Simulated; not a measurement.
## Two states of TiPd₂

```
CELL_PARAMETERS angstrom
-0.08204 3.83113 0.03302
3.75276 -0.08204 0.00395
1.83076 1.83611 -4.43944
ATOMIC_POSITIONS crystal
Pd 0.81723 0.25922 0.50042
Pd 0.20348 0.76003 0.50670
Ti 0.99174 0.00513 0.02222
```

The numbers come from plane-wave PAW DFT: PBE, 420 eV, 5×5×4 (shifted by 0, 0, 0.5 steps) k points, fermi-dirac occupations (width 0.1 eV). Nothing was relaxed.

State A: no moments (no spin polarisation). State B: Ti3 down (collinear spin).

Question: Compare the two self-consistent states.

Answer: State B is lower by 4.9 meV an atom at zero smearing; in free energy at this smearing B lies -2.4 meV an atom from A. So small a gap isn't resolved on this mesh where a state is a metal.

| state | free energy (meV/atom) | largest moment in a small sphere (μB) | net moment (μB/cell) | gap on mesh (eV) | pressure (GPa) | largest force (eV/Å) |
| --- | --- | --- | --- | --- | --- | --- |
| A | 2.4 | 0.00 | 0.00 | metal | -6.9 | 3.72 |
| B | 0.0 | 0.57 | 0.71 | metal | -6.4 | 3.74 |

Origin: a cell with some sites substituted, so it need not be a known compound. Caveats: the k mesh is coarse if the cell is a metal; atoms or cell far from equilibrium; many states at the Fermi level without spin polarisation, so a magnetic state may lie lower.

Of two timed runs behind this (inputs of 3 atoms), the shorter needed 31 s of wall time and the longer 47 s, on one thread (processor not recorded). The program was a development build.
